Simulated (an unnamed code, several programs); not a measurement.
KYSe2, ordered on the rocksalt lattice (R-3m) with 4 atoms a cell, relaxed with r2SCAN in the unnamed code (plane waves, PAW): it is trigonal, R-3m (No. 166); a = 4.200 Å, c = 22.831 Å in the conventional setting, 29.07 Å³ an atom. K has 6 Se at 3.30 Å; Y has 6 Se at 2.89 Å; Se has 3 Y at 2.89 Å and 3 K at 3.30 Å. The cell was then scaled with its shape and fractional coordinates held, which makes it stiffer than a relaxed compression. No spin polarisation. The prototype was imposed, so other structures may be more stable.

```csv
V (Å³/atom),E (meV/atom)
27.325,17.90
28.197,4.20
29.069,0.00
30.813,14.79
```

**Question.** Pass a cubic E = c₀ + c₁u + c₂u² + c₃u³, with u = V − 28.851 Å³, through these points.

**Answer.** c₀ = 0.23, c₁ = -2.267, c₂ = 5.592, c₃ = -0.3337 (meV and Å³).

**Question.** Where is the minimum, and what bulk modulus follows?

**Answer.** dE/du = 0 at u = +0.207, so V₀ = 29.06 Å³. B = V₀ d²E/dV² = 29.06 × (2c₂ + 6c₃u) = 29.06 × 10.771 = 313 meV/Å³, and 1 meV/Å³ is 0.16022 GPa: 50 GPa. A third-order Birch-Murnaghan fit to all five points gives 29.06 Å³ and 50 GPa.

**Question.** Predict the energy and the pressure at the withheld volume, 29.941 Å³.

**Answer.** With u = +1.090: E ≈ 3.97 meV and P = −dE/dV ≈ -1.40 GPa. The run gives 3.92 meV and, from its stress, -1.39 GPa.

Time and hardware: 5 of the runs behind this (r2SCAN single point; inputs of 4 atoms) took 10 to 12 s of wall time each (median 11 s), on 2 threads of Arm Neoverse V1. Launch command: `dft run input.yaml --threads 2 --pin off --max-ram 2764MiB --backend cpu --events-out ev --progress --plain --runs-dir out`. The hosts were shared, so the times are rough. The unnamed code was a development build.
